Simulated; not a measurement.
Method: DFT PBE, scalar-relativistic, plane waves, PAW. Cutoff 420 eV, Γ-centred meshes of about 0.25 Å⁻¹ or finer for metals and 0.3 Å⁻¹ for insulators (2π included), Gaussian smearing. No spin polarisation.

All energies are static (0 K, no zero-point motion).

Two relaxed structures of Cu₃C:

1.

Space group R32:H (No. 155). a = 4.545 Å, b = 4.545 Å, c = 7.966 Å, α = 90.00°, β = 90.00°, γ = 120.00°
| atom | site | symmetry | x | y | z |
| --- | --- | --- | --- | --- | --- |
| Cu | 9e | .2 | 0.3333 | 0.3143 | 0.1667 |
| C | 3a | 32 | 0.0000 | 0.0000 | 0.0000 |

2.

Space group Pm-3m (No. 221). a = 3.838 Å, b = 3.838 Å, c = 3.838 Å, α = 90.00°, β = 90.00°, γ = 90.00°
```tsv
atom	site	symmetry	x	y	z
Cu	3d	4/mm.m	0.5000	0.0000	0.0000
C	1a	m-3m	0.0000	0.0000	0.0000
```

Question: Which form is favoured at zero pressure, and by what margin per atom?

Answer: Cell 2 is lower, by 141 meV/atom. Cell 1 has space group R32 (No. 155), 11.9 Å³/atom and no gap on its mesh; cell 2 has the anti-ReO3 type, space group Pm-3m (No. 221), 14.1 Å³/atom and no gap. The lower one is the more open, so pressure narrows the difference. Even the lower one lies +0.56 eV/atom against the reference forms of the elements (uncorrected), so neither is stable at this level. In cell 1, around Cu lie 2 C at 1.98 Å and 8 Cu at 2.55–2.77 Å; C is surrounded by 6 Cu at 1.98 Å. In cell 2, Cu is surrounded by 2 C at 1.92 Å and 8 Cu at 2.71 Å; C has 6 Cu at 1.92 Å. Both come from trial cells of a structure search.

Cell 2 has imaginary phonons (to 109i cm⁻¹), so it is a saddle point at this level. A kick in its own cell came back all the same. Other cells relaxed within their symmetry can be saddle points.

Wall time of the runs, where recorded: PBE cell relaxation (2 runs, 4 atoms), 14 s to 3.1 min each on one thread; PBE phonon run, 5.4 min on 3 threads. They ran on Arm Neoverse V1. Launch command of the longest: `dft run input.yaml --threads 3 --pin off --max-ram 7680MiB --backend cpu --events-out ev --progress --plain --runs-dir out`. The times give a sense of scale, and aren't a controlled comparison. The hosts were shared with other jobs. The program was a development build.
